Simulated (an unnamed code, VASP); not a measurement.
# Si31C31N (N_C-V_Si) in two plane-wave programs

Aim: how closely do two programs agree when they are given the same cell, functional and k mesh? The cell is taken from a series of runs on this material, whose earlier steps may have relaxed, scaled, displaced or heated it; both programs get it as it stands.

Main program and level: unnamed code; plane waves, with VASP 6.6.1 beside it; PBE0.

**1. The structure**

The cell holds 63 atoms: 31 Si, 31 C and 1 N. Its edges and angles: a = 8.759 Å, b = 8.759 Å, c = 8.759 Å, α = 90.0°, β = 90.0°, γ = 90.0°. It derives from SiC (SiC (F-43m)). Nearest the centre at fractional (0.438, 0.438, 0.438): N63 at 1.19 Å, Si8 at 2.36 Å, Si11 at 2.36 Å, Si18 at 2.37 Å, C45 at 2.62 Å, C52 at 2.62 Å, C55 at 2.63 Å, C36 at 3.21 Å. The cell carries charge −1.

**2. The unnamed code: single point, PBE0**

The unnamed code runs on its default PAW (the set named soft_2) files.

A single point takes one fixed geometry, so differences don't come from the geometry; what else differs is listed under the comparison.

The input, input.yaml:

```yaml
crystal:
  lattice:
    - [8.7594545, 0.0, 0.0]
    - [0.0, 0.0, -8.7594545]
    - [0.0, 8.7594545, 0.0]
  atoms:
    - { symbol: Si, position: [0.00031610528, -2.828982e-05, -0.00087462551] }
    - { symbol: Si, position: [-0.00013777549, 0.25022983996, 0.24938409889] }
    - { symbol: Si, position: [0.25057435128, -0.00048308112, 0.24938520025] }
    - { symbol: Si, position: [0.25057444725, 0.25022950525, -0.00132903998] }
    - { symbol: C, position: [0.12543532308, 0.12509084014, 0.37371011016] }
    - { symbol: C, position: [0.12543744236, 0.37455755787, 0.12424418778] }
    - { symbol: C, position: [0.37490063992, 0.12509365346, 0.12424573054] }
    - { symbol: "N", position: [0.35941705332, 0.35907372265, 0.35823478261] }
    - { symbol: Si, position: [0.00097688342, 0.00063378491, 0.49902638232] }
    - { symbol: Si, position: [0.00093960543, 0.249881489, 0.74819052044] }
    - { symbol: Si, position: [0.2502256831, 0.00059471547, 0.74819138805] }
    - { symbol: Si, position: [0.2519819519, 0.2516372581, 0.49572289075] }
    - { symbol: C, position: [0.12554017325, 0.12519579633, 0.87391480792] }
    - { symbol: C, position: [0.12738033935, 0.37525036794, 0.62200300872] }
    - { symbol: C, position: [0.37559425989, 0.12703569321, 0.62200401793] }
    - { symbol: C, position: [0.37508300365, 0.37473878253, 0.87386615986] }
    - { symbol: Si, position: [0.00097747397, 0.49987796918, -0.00020943631] }
    - { symbol: Si, position: [0.00093657221, 0.74903684622, 0.24903763366] }
    - { symbol: Si, position: [0.25198374745, 0.49657051448, 0.25079728268] }
    - { symbol: Si, position: [0.25022710958, 0.74903592102, -0.00024652313] }
    - { symbol: C, position: [0.127377983, 0.62284959111, 0.37440590006] }
    - { symbol: C, position: [0.12553861809, 0.87476141223, 0.12434970908] }
    - { symbol: C, position: [0.37559475051, 0.62284817087, 0.12619386591] }
    - { symbol: C, position: [0.37508148882, 0.87471317943, 0.37389330408] }
    - { symbol: Si, position: [-2.837847e-05, 0.49989006772, 0.49904370782] }
    - { symbol: Si, position: [0.00096716701, 0.75022286188, 0.74937642704] }
    - { symbol: Si, position: [0.25067365392, 0.50164394133, 0.74919527401] }
    - { symbol: Si, position: [0.25067375176, 0.75004213769, 0.50079706844] }
    - { symbol: C, position: [0.12398225456, 0.62441264887, 0.87621395779] }
    - { symbol: C, position: [0.12397979272, 0.87705987181, 0.6235659317] }
    - { symbol: C, position: [0.35836022326, 0.64193876288, 0.64109089908] }
    - { symbol: C, position: [0.37476934825, 0.87676283485, 0.87592056756] }
    - { symbol: Si, position: [0.50022237518, 0.00063428913, -0.00020977525] }
    - { symbol: Si, position: [0.49691430318, 0.25164063068, 0.25079890852] }
    - { symbol: Si, position: [0.74938076272, 0.00059416981, 0.24903706344] }
    - { symbol: Si, position: [0.74938052911, 0.24988421452, -0.00024820407] }
    - { symbol: C, position: [0.62319262631, 0.1270342757, 0.37440647507] }
    - { symbol: C, position: [0.62319215532, 0.37525080408, 0.12619355755] }
    - { symbol: C, position: [0.87510550495, 0.12519543275, 0.124348592] }
    - { symbol: C, position: [0.87505891128, 0.37473628631, 0.37389101851] }
    - { symbol: Si, position: [0.50023508013, -0.0003717572, 0.49904462429] }
    - { symbol: Si, position: [0.50198893198, 0.25033073437, 0.7491928279] }
    - { symbol: Si, position: [0.75056750026, 0.00062549232, 0.7493761606] }
    - { symbol: Si, position: [0.75038440918, 0.25033241774, 0.50079575009] }
    - { symbol: C, position: [0.62475607816, 0.12363970388, 0.87621300412] }
    - { symbol: C, position: [0.64227959292, 0.3580181275, 0.64108720667] }
    - { symbol: C, position: [0.87740272341, 0.12363787511, 0.62356439084] }
    - { symbol: C, position: [0.87710716983, 0.37442481011, 0.87591884271] }
    - { symbol: Si, position: [0.50023517241, 0.49989153378, -0.00121116925] }
    - { symbol: Si, position: [0.5019948589, 0.75003222239, 0.24949568771] }
    - { symbol: Si, position: [0.75037765156, 0.5016504318, 0.24949523347] }
    - { symbol: Si, position: [0.75056647135, 0.75022220933, -0.00021935034] }
    - { symbol: C, position: [0.64226662656, 0.64192172787, 0.3571906566] }
    - { symbol: C, position: [0.62475363124, 0.8770570608, 0.12279107447] }
    - { symbol: C, position: [0.87740108643, 0.62440889441, 0.12279142791] }
    - { symbol: C, position: [0.87710743065, 0.87676380235, 0.37357999482] }
    - { symbol: Si, position: [0.50010616532, 0.74992666621, 0.74908024713] }
    - { symbol: Si, position: [0.75026976907, 0.49976027047, 0.74907797459] }
    - { symbol: Si, position: [0.75026418742, 0.74991906664, 0.49890969875] }
    - { symbol: C, position: [0.62578994523, 0.62544475935, 0.87476503765] }
    - { symbol: C, position: [0.62579080143, 0.87561103737, 0.62460227631] }
    - { symbol: C, position: [0.87595528362, 0.62544538748, 0.62460077627] }
    - { symbol: C, position: [0.87544922144, 0.87510622181, 0.87425994556] }
  host:
    repeats: [2, 2, 2]
    atoms:
      - { symbol: Si, position: [0.0, 0.0, 0.0] }
      - { symbol: Si, position: [0.0, 0.5, 0.5] }
      # ... 6 more atoms of the perfect host
total_charge: -1
basis:
  ecutwfc: 420
  xc_grid: 2
hamiltonian:
  xc: pbe0
kpoints:
  mp_grid: { grid: [1, 1, 1] }
magnetization:
  spin_polarized: true
  initial_magnetization: 2
  spin_locking: { lock_magnetization: hard }
scf:
  occupations: { method: fermi_dirac, width: 0.01 }
  max_iter: 60
  n_extra_bands: 16
  lower_state_search: "off"
output:
  forces: true
checkpoint:
  read: "../exc.ground.qm1_M2.run"
  write: "../exc0_qm1_M2.ground.l1.3.run"
  compress: false
  write_wavefunctions: false
  write_every: 100000
```

On the command line:

```
dft run input.yaml --threads 4 --pin off --max-ram 11304MiB --backend cpu --events-out ev --progress --plain --runs-dir out
```

The log of the run:

```text
Warning: the atoms were moved onto the symmetric positions of the space group found under crystal.symmetry.tolerance 1.0e-5 (fractional; no operation is sought that the atoms, as they stand in a round, miss by more than twice it, and no atom is moved by as much as it), and the run uses the moved positions. Before a round's move an operation carried an atom to 4.48e-5 Å from where it should land, the largest such dist [...]
[...]
Free energy (F): -27895.112876 eV
Frozen-core exchange: fock
Harris-Foulkes:  -27895.112876 eV  (|F-HF|=2.11e-10)
Internal energy: -27895.112876 eV  (E = F + TS)
E sigma→0 (E₀):  -27895.112876 eV
Fermi energy:    10.008528 (↑ 9.759180, ↓ 10.013414) eV
--- Per-component energies (eV) ---
  E_band       = 388.100925
  E_kinetic    = 4343.442101
  E_local      = -3725.020151  (includes V_loc(G=0)·N_el)
  E_nonlocal   = 1607.763225
  E_hartree    = 1171.826650
  E_xc         = -2583.847788
  E_vxc        = -2695.354644  (∫ρ·V_xc dr)
  E_exx        = -589.448700  (= α·E_x^exact, valence–valence)
  E_paw        = -19281.145124  (= ΣΔE_a)
  E_vpaw       = -307.486114  (= ΣTr[D̂ρ^β])
  E_aug_tail   = 0.000462  (compensation charges beyond the density's cutoff)
  E_ewald      = -8836.374111
  E_core_change = -2.309440  (= ΣΔE_core)
  E_smearing   = -0.000000  (= −TS)
  E_closure    = -0.000000  (closes the sum)
  E_deformation_potential = -17.411692  (in the stress; not in F)
  Σ components = -27895.112876   (vs F -27895.112876, Δ=3.64e-12)
--- Forces (eV/Å), atoms counted from 1 ---
  atom   1  Si     0.03527728     0.03527560    -0.03527728
  atom   2  Si     0.15148147    -0.03853755     0.03795478
  atom   3  Si    -0.03795478    -0.03853755    -0.15148147
  atom   4  Si    -0.03783879     0.15139317     0.03783879
  atom   5  C     -0.08017125     0.15370909     0.08017125
  atom   6  C     -0.08034500    -0.07967382    -0.15380245
  atom   7  C      0.15380245    -0.07967382     0.08034500
  atom   8  N     -0.17764329    -0.17823990     0.17764329
  atom   9  Si     0.02858385    -0.23713303    -0.02858385
  atom  10  Si     0.02048499     0.06755289    -0.05070604
  atom  11  Si     0.05070604     0.06755289    -0.02048499
  atom  12  Si     0.19746680    -0.49194285    -0.19746680
  atom  13  C     -0.01849829    -0.03312317     0.01849829
  atom  14  C     -0.00844541     0.06106910    -0.04460770
  atom  15  C      0.04460770     0.06106910     0.00844541
  atom  16  C      0.04638680    -0.03675253    -0.04638680
  atom  17  Si     0.02863252     0.02823518     0.23851041
  atom  18  Si     0.02069438     0.05012138    -0.06744510
  atom  19  Si     0.19731247     0.19693858     0.49291723
  atom  20  Si     0.05053078     0.02039241    -0.06755268
  atom  21  C     -0.00810463     0.04442080    -0.06130057
  atom  22  C     -0.01836372    -0.01804255     0.03331951
  atom  23  C      0.04480943    -0.00799271    -0.06136007
  atom  24  C      0.04671079     0.04631541     0.03721764
[...]
atom  56  C      0.00068723     0.15380681    -0.00068723
  atom  57  Si    -0.03602672     0.09188549    -0.09157235
  atom  58  Si     0.09157235     0.09188549     0.03602672
  atom  59  Si     0.09221242    -0.03467853    -0.09221242
  atom  60  C     -0.00102594    -0.06024449     0.00102594
  atom  61  C     -0.00105727    -0.00149411     0.06048871
  atom  62  C     -0.06048871    -0.00149411     0.00105727
  atom  63  C      0.02546467     0.02558958    -0.02546467
  max |Σ_I F_I| component: 1.98e-5 eV/Å
--- Band table (eV) ---
  k-point 0 ↑: bands = ["-9.3547", "-8.5646", "-7.2816", "-7.2816", "-7.2312", "-7.2311", "-7.0225", "-6.6643", "-5.8004", "-5.8003", "-5.7601", "-5.7601", "-5.7222", "-5.7029", "-5.7029", "-5.6614", "-5.6066", "-5.6066", "-5.3653", "-5.2991", "-5.1117", "-5.1116", "-4.8069", "-3.8213", "-3.5872", "-3.5871", "-3.5083", "-3.3982", "-3.3432", "-3.3431", "-3.2393", "-3.2393", "-1.3051", "-1.3050", "-1.2875", "-1.2222",  [...]
  k-point 0 ↓: bands = ["-9.3433", "-8.5338", "-7.2499", "-7.2499", "-7.1702", "-7.1702", "-6.9787", "-6.6418", "-5.7444", "-5.7444", "-5.7195", "-5.7194", "-5.6916", "-5.6620", "-5.6619", "-5.6493", "-5.5431", "-5.5431", "-5.3332", "-5.2752", "-4.9970", "-4.9969", "-4.5767", "-3.5786", "-3.5457", "-3.5457", "-3.4446", "-3.3605", "-3.3235", "-3.3235", "-2.9075", "-2.9073", "-1.2695", "-1.2694", "-1.2690", "-1.1995",  [...]
  guard bands above this table: 15 of the run's 144 bands. The solve was not asked for them (output.publish_guard_bands: true or output.eigenvalues: true publishes all)
```

The job ended after 1.8 min (4 threads of Arm Neoverse V1, shared host; peak memory 1.8 GiB).

**3. VASP: single point, PBE0**

The same cell, functional, mesh and smearing now go to VASP, with its own data sets.

Lines of VASP's logs that name or quote its potential files are left out.

The run reads the wave functions of an earlier VASP run, which isn't shown here.

The input, INCAR:

```
SYSTEM = Si31C31N
PREC = Accurate
ENCUT = 520
EDIFF = 1E-06
NELM = 100
ISMEAR = -1
SIGMA = 0.01
LREAL = Auto
ALGO = Normal
LHFCALC = .TRUE.
AEXX = 0.25
GGA = PE
LASPH = .TRUE.
NELECT = 254
NBANDS = 171
ISPIN = 2
MAGMOM = 0 -0 -0 -0 0 -0 -0 0 0 -0 0 -0 0 -0 -0 -0 0 0 -0 -0 0 -0 -0 -0 0 -0 -0 -0 -0 -0 -0 0 0 0 0 0 0 0 0 0 0 0 0.03 0.03 0.31 0.02 0 0 0 0 0.03 0.31 0.03 0.02 0.31 0.03 0.03 0.02 0 0 0 -0 -0
PRECFOCK = Fast
LORBIT = 11
LWAVE = .FALSE.
LCHARG = .FALSE.
ISIF = 2
NUPDOWN = 2
```

The input, POSCAR:

```
Si31C31N
1.0
    8.7594544956      0.0000000000      0.0000000000
    0.0000000000      0.0000000000     -8.7594544956
    0.0000000000      8.7594544956      0.0000000000
Si C N
31 31 1
Direct
    0.0003161053      0.9999717102      0.9991253745
    0.9998622245      0.2502298400      0.2493840989
    0.2505743513      0.9995169189      0.2493852002
    0.2505744473      0.2502295052      0.9986709600
    0.0009768834      0.0006337849      0.4990263823
    0.0009396054      0.2498814890      0.7481905204
    0.2502256831      0.0005947155      0.7481913881
    0.2519819519      0.2516372581      0.4957228907
    0.0009774740      0.4998779692      0.9997905637
    0.0009365722      0.7490368462      0.2490376337
    0.2519837474      0.4965705145      0.2507972827
    0.2502271096      0.7490359210      0.9997534769
    0.9999716215      0.4998900677      0.4990437078
    0.0009671670      0.7502228619      0.7493764270
    0.2506736539      0.5016439413      0.7491952740
    0.2506737518      0.7500421377      0.5007970684
    0.5002223752      0.0006342891      0.9997902247
    0.4969143032      0.2516406307      0.2507989085
    0.7493807627      0.0005941698      0.2490370634
    0.7493805291      0.2498842145      0.9997517959
    0.5002350801      0.9996282428      0.4990446243
    0.5019889320      0.2503307344      0.7491928279
    0.7505675003      0.0006254923      0.7493761606
    0.7503844092      0.2503324177      0.5007957501
    0.5002351724      0.4998915338      0.9987888307
    0.5019948589      0.7500322224      0.2494956877
    0.7503776516      0.5016504318      0.2494952335
    0.7505664713      0.7502222093      0.9997806497
    0.5001061653      0.7499266662      0.7490802471
    0.7502697691      0.4997602705      0.7490779746
    0.7502641874      0.7499190666      0.4989096987
    0.1254353231      0.1250908401      0.3737101102
    0.1254374424      0.3745575579      0.1242441878
    0.3749006399      0.1250936535      0.1242457305
    0.1255401732      0.1251957963      0.8739148079
    0.1273803394      0.3752503679      0.6220030087
    0.3755942599      0.1270356932      0.6220040179
    0.3750830037      0.3747387825      0.8738661599
    0.1273779830      0.6228495911      0.3744059001
    0.1255386181      0.8747614122      0.1243497091
    0.3755947505      0.6228481709      0.1261938659
    0.3750814888      0.8747131794      0.3738933041
    0.1239822546      0.6244126489      0.8762139578
    0.1239797927      0.8770598718      0.6235659317
    0.3583602233      0.6419387629      0.6410908991
    0.3747693483      0.8767628348      0.8759205676
    0.6231926263      0.1270342757      0.3744064751
    0.6231921553      0.3752508041      0.1261935576
    0.8751055049      0.1251954328      0.1243485920
    0.8750589113      0.3747362863      0.3738910185
    0.6247560782      0.1236397039      0.8762130041
    0.6422795929      0.3580181275      0.6410872067
    0.8774027234      0.1236378751      0.6235643908
    0.8771071698      0.3744248101      0.8759188427
    0.6422666266      0.6419217279      0.3571906566
    0.6247536312      0.8770570608      0.1227910745
    0.8774010864      0.6244088944      0.1227914279
    0.8771074307      0.8767638024      0.3735799948
    0.6257899452      0.6254447594      0.8747650377
    0.6257908014      0.8756110374      0.6246022763
    0.8759552836      0.6254453875      0.6246007763
    0.8754492214      0.8751062218      0.8742599456
    0.3594170533      0.3590737226      0.3582347826
```

The input, KPOINTS:

```
Automatic mesh
0
Gamma
1 1 1
0 0 0
```

The projector-augmented-wave data sets are Si, C and N (PBE family, release 64).

On the command line:

```
export OMP_NUM_THREADS=3
mpirun -np 1 vasp_gam
```

The log of the run:

```text
[banner, memory and clock lines left out]
running    1 mpi-ranks, on    1 nodes
[...]
Offloading initialized ...    1 GPUs detected
[...]
LDA part: xc-table for (Slater+PW92), standard interpolation
 found WAVECAR, reading the header
 POSCAR, INCAR and KPOINTS ok, starting setup
[...]
reading WAVECAR
 the WAVECAR file was read successfully
 initial charge from wavefunction
 entering main loop
       N       E                     dE             d eps       ncg     rms          rms(c)
DAV:   1    -0.570071923606E+03   -0.57007E+03   -0.94967E+00   696   0.741E+00    0.146E+01
DAV:   2    -0.570171803605E+03   -0.99880E-01   -0.34035E-01   744   0.129E+00    0.107E+01
DAV:   3    -0.570159346744E+03    0.12457E-01   -0.19206E-02   762   0.335E-01    0.631E+00
DAV:   4    -0.570153751082E+03    0.55957E-02   -0.64408E-03   762   0.174E-01    0.364E+00
[...]
DAV:   9    -0.570151086549E+03    0.20094E-04   -0.14024E-05   794   0.103E-02    0.220E-01
DAV:  10    -0.570151082293E+03    0.42554E-05   -0.73731E-06   704   0.613E-03    0.125E-01
DAV:  11    -0.570151081643E+03    0.65000E-06   -0.85151E-07   386   0.269E-03
   1 F= -.57015108E+03 E0= -.57015108E+03  d E =-.880175E-13  mag=     2.0000
```

Parts of OUTCAR (step 3):

```text
  FREE ENERGIE OF THE ION-ELECTRON SYSTEM (eV)
  ---------------------------------------------------
  free  energy   TOTEN  =      -570.1510816432 eV

  energy  without entropy=     -570.1510816432  energy(sigma->0) =     -570.15108164

 magnetization (x)
# of ion       s       p       d       tot
------------------------------------------
    1       -0.000  -0.000   0.000  -0.000
    2       -0.000  -0.000   0.000  -0.000
    3       -0.000  -0.000   0.000  -0.000
    4       -0.000  -0.000   0.000  -0.000
    5       -0.001   0.008   0.000   0.007
    6       -0.000  -0.001   0.000  -0.001
    7       -0.000  -0.001   0.000  -0.001
    8       -0.000   0.000   0.000   0.000
    9       -0.001   0.008   0.000   0.007
   10       -0.000  -0.001   0.000  -0.001
   11       -0.000   0.000   0.000   0.000
   12       -0.000  -0.001   0.000  -0.001
   13       -0.000   0.000   0.000  -0.000
[...]
--------------------------------------------------
tot          0.048   0.996   0.000   1.044
```

The run ends at a pressure of -2.14 GPa, with forces up to 0.57 eV/Å.

**4. Side by side**

Known differences besides the potentials themselves: exact exchange at q = 0 is treated differently, which shows on coarse meshes; VASP keeps PBE cores, the unnamed code makes them for the functional; the cutoff is 420 eV in the unnamed code and 520 eV in VASP (PREC = Accurate, projectors in real space); VASP takes a coarser grid for exact exchange (PRECFOCK = Fast); site moments are counted in spheres of each program's own size. Total energies have different zeros and are not compared.

Both answers:

```csv
quantity,unnamed code,VASP,difference
"total moment, fixed by the input (μB)",2.00,2.00,0.00
moment on C52 (μB),0.31,0.29,+0.02
moment on C55 (μB),0.31,0.29,+0.02
moment on C45 (μB),0.31,0.29,+0.02
```

Forces on 7 of the 63 atoms, those with the largest forces and the largest differences (eV/Å; atoms numbered as in POSCAR):

```csv
atom,"unnamed code x, y, z","VASP x, y, z"
Si8,"0.197, -0.492, -0.197","0.199, -0.490, -0.199"
Si11,"0.197, 0.197, 0.493","0.199, 0.199, 0.490"
Si18,"-0.493, 0.197, -0.197","-0.490, 0.199, -0.199"
Si27,"-0.015, 0.046, 0.345","-0.022, 0.052, 0.337"
C45,"0.506, -0.159, 0.159","0.494, -0.152, 0.152"
C52,"-0.159, -0.159, -0.506","-0.152, -0.152, -0.494"
C55,"-0.159, 0.506, 0.159","-0.150, 0.494, 0.150"
```

The forces differ by 4.6 meV/Å r.m.s., which is 3.5 % of the r.m.s. force of 0.134 eV/Å (both taken over all components). The cell carries a charge of -1 e against a uniform background, so its pressure also hangs on how the neutralising background is counted, and in a defect's cell a gap may be the spacing between its levels.

**5. Summary of results**

```json
{
  "r.m.s. force difference (single point, PBE0)": "4.6 meV/Å"
}
```

In words: The r.m.s. force difference is 4.6 meV/Å (single point, PBE0), within the 12 meV/Å picked in this series as the mark of a large difference. Such differences can come from data sets, numerical settings and the points named under the comparisons, not from the functional's error against experiment.

[Lines on the potential files, build, host, timing and source positions are cut from VASP's logs without a mark.]

[Logs are printed without paths, hosts, clocks, repeated set-up lines and the standing remarks that a program may print on its own settings, such as how far it seeks lower states.]

[Hosts, paths, dates, database ids (printed as entryN), source tags and the programs' standing remarks are cut or masked in the printed files.]

[VASP runs that did not converge can be left out without a line of their own.]
